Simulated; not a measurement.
**Structure optimisation: nickel, bcc**

The calculation used DFT, PBE, plane waves (420 eV) with PAW, scalar-relativistic.

k-point mesh 16×16×16, Fermi-Dirac smearing 0.05 eV, starting moments 0.80 μB. Cell and atoms relax.

Starting structure:

```
Ni
1.0
    -1.39845    1.39845    1.39845
     1.39845   -1.39845    1.39845
     1.39845    1.39845   -1.39845
Ni
1
Direct
  0.00000 0.00000 0.00000
```

**Question.** The pressure at the start is 0.8 GPa. By how much does the volume change?

**Answer.** From 10.94 to 10.98 Å³ per atom, 0.4 %. The final cell has a = 2.801 Å.

**Question.** How much energy does the relaxation gain?

**Answer.** 0.1 meV per atom.

Path of the relaxation (the plane waves are chosen anew near the end, which can shift the energy a little):

```json
{"step": "0", "E − E(final) (meV/atom)": "0.11", "V (Å³/atom)": "10.940", "P (GPa)": "0.78", "max force (eV/Å)": "0.000"}
{"step": "1", "E − E(final) (meV/atom)": "0.04", "V (Å³/atom)": "10.962", "P (GPa)": "0.39", "max force (eV/Å)": "0.000"}
{"step": "2", "E − E(final) (meV/atom)": "0.02", "V (Å³/atom)": "10.984", "P (GPa)": "0.00", "max force (eV/Å)": "0.000"}
{"step": "3", "E − E(final) (meV/atom)": "0.00", "V (Å³/atom)": "10.984", "P (GPa)": "0.00", "max force (eV/Å)": "0.000"}
```

**Question.** Which magnetic state does it end in?

**Answer.** ferromagnetic, net 0.55 μB per atom; moments 0.59 μB.

Timing: the PBE relaxation behind this needed 24 s on one thread of Intel Xeon Platinum 8259CL (Skylake/Cascade Lake). Command: `dft run input.yaml --threads 1 --pin off --max-ram 3584MiB --backend cpu --events-out ev --progress --plain --runs-dir out`. The host was shared, so the time is rough. The program was a development build.
